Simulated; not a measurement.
The calculation used DFT PBE, scalar-relativistic, plane waves, PAW. Cutoff 420 eV, Γ-centred meshes of about 0.25 Å⁻¹ or finer for metals and 0.3 Å⁻¹ for insulators (2π included), Gaussian smearing. No spin polarisation.

Structures of Tl3ICl2, relaxed with PBE:

A.

```cif
data_structure
_symmetry_space_group_name_H-M 'P4mm'
_symmetry_Int_Tables_number 99
_cell_length_a 4.5692
_cell_length_b 4.5692
_cell_length_c 12.1384
_cell_angle_alpha 90.000
_cell_angle_beta 90.000
_cell_angle_gamma 90.000
_cell_volume 253.42
loop_
_atom_site_label
_atom_site_type_symbol
_atom_site_symmetry_multiplicity
_atom_site_Wyckoff_symbol
_atom_site_fract_x
_atom_site_fract_y
_atom_site_fract_z
_atom_site_occupancy
Tl1 Tl 1 a 0.00000 0.00000 0.61972 1
Tl2 Tl 1 a 0.00000 0.00000 0.29785 1
Tl3 Tl 1 b 0.50000 0.50000 0.88781 1
I1 I 1 b 0.50000 0.50000 0.20368 1
Cl1 Cl 1 a 0.00000 0.00000 0.85987 1
Cl2 Cl 1 b 0.50000 0.50000 0.63107 1
```

B.

```cif
data_structure
_symmetry_space_group_name_H-M 'P3m1'
_symmetry_Int_Tables_number 156
_cell_length_a 4.6124
_cell_length_b 4.6124
_cell_length_c 12.3536
_cell_angle_alpha 90.000
_cell_angle_beta 90.000
_cell_angle_gamma 120.000
_cell_volume 227.61
loop_
_atom_site_label
_atom_site_type_symbol
_atom_site_symmetry_multiplicity
_atom_site_Wyckoff_symbol
_atom_site_fract_x
_atom_site_fract_y
_atom_site_fract_z
_atom_site_occupancy
Tl1 Tl 1 c 0.66667 0.33333 0.28879 1
Tl2 Tl 1 c 0.66667 0.33333 0.66286 1
Tl3 Tl 1 c 0.66667 0.33333 0.97689 1
I1 I 1 b 0.33333 0.66667 0.47672 1
Cl1 Cl 1 a 0.00000 0.00000 0.13552 1
Cl2 Cl 1 b 0.33333 0.66667 0.82272 1
```

With PBE the energies per atom relative to A are: B −23 meV.

Task: Does r2SCAN, as single points on these cells at 500 eV, keep the order?

Result: The order stays B < A.

| cell | group | coarse PBE screen (meV/atom, to 10) | PBE, fine mesh (meV/atom) | r2SCAN at the PBE cell (meV/atom) | r2SCAN pressure (GPa) | gap PBE (eV) | gap r2SCAN (eV) |
| --- | --- | --- | --- | --- | --- | --- | --- |
| A | P4mm | 0 | 0 | 0 | -0.6 | 2.51 | 2.84 |
| B | P3m1 | -10 | -23 | -39 | -0.7 | 2.12 | 2.50 |

Energies count from A, gaps are read on the mesh, and pressure is positive in compression.

Weakly bound directions are ill-defined at this level, which has no dispersion term (P4mm), and this can change margins and order among such cells. Spin–orbit coupling, which can matter for I and Tl, is left out. Kohn–Sham gaps at this level usually fall short of measured ones. The missing spin–orbit coupling can work the other way here. With atoms moved at random, B came back. A had no clear such test and can be a saddle point.

Wall times with 6 atoms in the input, where recorded: r2SCAN single point (2 runs), 67 s to 1.7 min each; PBE cell relaxation (2 runs), 2.5 to 6.3 min each. They ran on one thread of Intel Xeon at 2.5 GHz (Skylake/Cascade Lake). Launch command: `dft run input.yaml --threads 1 --pin off --max-ram 2560MiB --backend cpu --events-out ev --progress --plain --runs-dir out`. The times give a sense of scale, and aren't a controlled comparison. The hosts were shared, so the times are rough. The program was a development build.
